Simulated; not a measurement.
Method: DFT PBE, scalar-relativistic, plane waves, PAW. All cells share a 420 eV cutoff and Γ-centred k meshes spaced at most about 0.3 Å⁻¹ (about 0.25 or finer for metals, 2π included). No spin polarisation.

All energies are static (0 K, no zero-point motion).

Two relaxed structures of Ta₂SN₄:

A.

```
CELL_PARAMETERS angstrom
3.22040 -3.60007 0.00000
3.22040 3.60007 0.00000
-1.61025 0.00000 5.86404
ATOMIC_POSITIONS crystal
Ta 0.27494 0.77479 0.52833
Ta 0.77479 0.27494 0.52833
S 0.85727 0.85727 0.85684
N 0.99362 0.47045 0.35718
N 0.03610 0.03610 0.68605
N 0.47045 0.99362 0.35718
N 0.59284 0.59284 0.68608
```

B.

```
CELL_PARAMETERS angstrom
3.20131 0.00000 0.00000
-0.27628 5.32672 0.00000
-1.50690 -0.77456 5.27968
ATOMIC_POSITIONS crystal
Ta 0.00000 0.00000 0.00000
Ta 0.50000 0.50000 0.00000
S 0.50000 0.00000 0.50000
N 0.40034 0.81049 0.79312
N 0.88340 0.30424 0.79882
N 0.11660 0.69576 0.20118
N 0.59966 0.18951 0.20688
```

**Question.** Which is lower in energy, and by how much?

**Answer.** A is lower, by 145 meV/atom. A has space group Cm (No. 8), 19.4 Å³/atom and a gap of 1.95 eV on its mesh; B has space group P-1 (No. 2), 12.9 Å³/atom and no gap. Counting N atoms around S and Ta (those within 1.25 times the shortest such distance or 1.15 times the sum of covalent radii; the shortest distance is added where it is long for a bond), A has Ta 4, S 2 and B has Ta 6, S 4 from 2.1 Å. Both come from invented guesses. The lowest form computed isn't among them: it has space group P1 (No. 1), 18.3 Å³/atom and lies 37 meV/atom below the best shown.

No dispersion correction is applied, so the spacing and binding between layers, chains or molecules are poorly described (Cm), and this can change margins and order among such cells. These runs have no spin–orbit coupling, which can matter for Ta. Kohn–Sham gaps at this level usually fall short of measured ones. Cells relaxed within their symmetry can be saddle points. Some types were kept out of the candidates beforehand, so the set may lack a known form.
